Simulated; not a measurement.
Level of theory: DFT PBE, scalar-relativistic, plane waves, PAW. All cells share a 420 eV cutoff and Γ-centred k meshes spaced at most about 0.3 Å⁻¹ (about 0.25 or finer for metals, 2π included). No spin polarisation.

These are static total energies at zero pressure.

Task: Order these relaxed structures of Hf2TaN2 by energy, lowest first, with the energy over the lowest of them.
A.

```cif
data_structure
_symmetry_space_group_name_H-M 'P-3m1'
_symmetry_Int_Tables_number 164
_cell_length_a 3.4024
_cell_length_b 3.4024
_cell_length_c 8.3767
_cell_angle_alpha 90.000
_cell_angle_beta 90.000
_cell_angle_gamma 120.000
_cell_volume 83.98
loop_
_atom_site_label
_atom_site_type_symbol
_atom_site_symmetry_multiplicity
_atom_site_Wyckoff_symbol
_atom_site_fract_x
_atom_site_fract_y
_atom_site_fract_z
_atom_site_occupancy
Hf1 Hf 2 d 0.66667 0.33333 0.67419 1
Ta1 Ta 1 a 0.00000 0.00000 0.00000 1
N1 N 2 d 0.66667 0.33333 0.38842 1
```

B.

```cif
data_structure
_symmetry_space_group_name_H-M 'I4/mmm'
_symmetry_Int_Tables_number 139
_cell_length_a 4.2662
_cell_length_b 4.2662
_cell_length_c 9.8955
_cell_angle_alpha 90.000
_cell_angle_beta 90.000
_cell_angle_gamma 90.000
_cell_volume 180.10
loop_
_atom_site_label
_atom_site_type_symbol
_atom_site_symmetry_multiplicity
_atom_site_Wyckoff_symbol
_atom_site_fract_x
_atom_site_fract_y
_atom_site_fract_z
_atom_site_occupancy
Hf1 Hf 4 d 0.50000 0.00000 0.25000 1
Ta1 Ta 2 a 0.00000 0.00000 0.00000 1
N1 N 4 e 0.00000 0.00000 0.20548 1
```

C.

```cif
data_structure
_symmetry_space_group_name_H-M 'R-3m:H'
_symmetry_Int_Tables_number 166
_cell_length_a 3.1292
_cell_length_b 3.1292
_cell_length_c 24.7369
_cell_angle_alpha 90.000
_cell_angle_beta 90.000
_cell_angle_gamma 120.000
_cell_volume 209.77
loop_
_atom_site_label
_atom_site_type_symbol
_atom_site_symmetry_multiplicity
_atom_site_Wyckoff_symbol
_atom_site_fract_x
_atom_site_fract_y
_atom_site_fract_z
_atom_site_occupancy
Hf1 Hf 6 c 0.66667 0.33333 0.89489 1
Ta1 Ta 3 a 0.00000 0.00000 0.00000 1
N1 N 6 c 0.00000 0.00000 0.71731 1
```

Result: C (0 meV/atom), B (278 meV/atom), A (307 meV/atom). Forms: C R-3m; B I4/mmm; A P-3m1. Counting N atoms around Hf and Ta (those within 1.25 times the shortest such distance or 1.15 times the sum of covalent radii, 1.27 where that leaves under three; a plus sign parts nearer from farther groups; the shortest distance is added where it exceeds 1.18 times the sum of covalent radii): C has Hf 3, Ta 6; B has Hf 4, Ta 2; A has Hf 3+1, Ta 6 from 3.8 Å. All come from invented guesses.

The k mesh leaves some 4 meV/atom of noise in the energy of each metallic cell. These runs have no spin–orbit coupling, which can matter for Hf and Ta. Cells relaxed within their symmetry can be saddle points. Some structure types and database cells were kept out of the candidates from the start, so a known form may be missing.
